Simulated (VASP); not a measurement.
Crystal: BaZr2O3.

```
CELL_PARAMETERS angstrom
2.07907 -6.05765 0.00000
2.07907 6.05765 0.00000
0.00000 0.00000 3.70880
ATOMIC_POSITIONS crystal
Ba 0.00000 0.00000 0.50000
Zr 0.66522 0.33478 0.00000
Zr 0.33478 0.66522 0.00000
O 0.17026 0.82974 0.00000
O 0.82974 0.17026 0.00000
O 0.50000 0.50000 0.00000
```

The cell was built by a generator and needn't be a form met in nature.

| Property | Result |
| --- | --- |
| Program | VASP 6.6.1 |
| Task | relaxation of cell and atoms |
| Functional | PBE |
| Potentials or basis | VASP PAW PBE potentials, release 64 (Ba_sv, Zr_sv, O) |
| Cutoff | 520 eV |
| k mesh | 4 × 4 × 4 |
| Occupations | gaussian, width 0.15 eV |
| Spin | no spin polarisation |

At the start: pressure 25.5 GPa; volume 15.57 Å³/atom.

Where does the relaxation end?

Over 9 steps the energy falls by 188.4 meV/atom and the volume is 17.77 Å³/atom (+14.2 %); space group Cmmm (No. 65, to 0.05 Å).

The path:
| step | energy change (eV) | largest force (eV/Å) | pressure (GPa) | volume (Å³) |
| --- | --- | --- | --- | --- |
| 1 | 0.0000 | 2.1703 | 25.52 | 93.42 |
| 2 | 1.5497 | 1.0043 | -20.47 | 130.46 |
| 3 | -1.1028 | 0.3200 | -1.41 | 106.04 |
| 4 | -1.1141 | 0.2245 | 0.15 | 104.99 |
| 5 | -1.1148 | 0.1907 | 0.53 | 104.66 |
| 6 | -1.1145 | 0.1659 | 0.93 | 104.43 |
| 7 | -1.1256 | 0.0689 | 0.49 | 105.43 |
| 8 | -1.1287 | 0.1723 | 0.06 | 106.34 |
| 9 | -1.1307 | 0.0301 | -0.08 | 106.65 |

Final structure:
```
CELL_PARAMETERS angstrom
2.16576 -6.43481 0.00000
2.16576 6.43481 0.00000
0.00000 0.00000 3.82625
ATOMIC_POSITIONS crystal
Ba 0.00000 0.00000 0.50000
Zr 0.66396 0.33604 0.00000
Zr 0.33604 0.66396 0.00000
O 0.16782 0.83218 0.00000
O 0.83218 0.16782 0.00000
O 0.50000 0.50000 0.00000
```

Caveat: the k mesh is coarse (spacing up to 0.42 Å⁻¹), so the values aren't converged.

Timing: the PBE cell relaxation behind this (6 atoms in its input) took 75 s of wall time on 2 MPI ranks of Intel Xeon 6975P-C (Granite Rapids). Command: `mpirun -np 2 vasp_std > vasp.out`. The host was shared, so the time is rough.
